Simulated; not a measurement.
# Slab of CsCl AlPt (110), 1 layer

The slab is cut from the CsCl crystal, which needn't be the stable phase, as relaxed on PAW files (14.76 Å³/atom), with 16 Å of vacuum and a dipole correction:

```xyz
2
Lattice="3.0903 0.0000 0.0000 0.0000 4.3704 0.0000 0.0000 0.0000 16.0000" Properties=species:S:1:pos:R:3 pbc="T T T"
Al    2.3177    1.0926    8.0000
Pt    0.7726    3.2778    8.0000
```

Computed with an electronic-structure code; functional PBE, scalar-relativistic. Settings: a Γ-centred 12×8×1 k mesh, Fermi–Dirac smearing of 0.05 eV, no spin polarisation. Methods: LAPW: all electrons, basis error target 1 meV/atom; PAW: frozen-core files, cutoff 420 eV.

The bulk energy comes from a cell in the slab's orientation on a 12×8×8 mesh. The surface energy is (E(slab) − N·E(bulk))/2A at zero smearing, the mean of both faces; thin slabs carry quantum-size effects.

Spin–orbit coupling is left out, which matters for the heavy atoms.

Question: As cut, the LAPW slab lies 1.980 eV above 2 atoms of bulk. What surface energy is that?

Answer: Over two faces of 13.51 Å² it is 73.3 meV/Å², and times 16.02 J/m² per eV/Å² that gives γ = 1.174 J/m².

```json
{"method": "LAPW", "γ as cut (J/m²)": "1.174", "Φ as cut (eV)": "?"}
```

Question: Fill in "Φ as cut (eV)" for the row "LAPW".

Answer: 4.81.

Time and hardware: 4 timed runs behind this (inputs of 2 to 4 atoms) took 3.1 to 47 s of wall time each, on one thread of Intel Xeon 6975P-C (Granite Rapids). Launch command: `dft run input.yaml --threads 1 --pin off --max-ram 3584MiB --backend cpu --events-out ev --progress --plain --runs-dir out`. The hosts were shared, so the times are rough. The program was a development build.
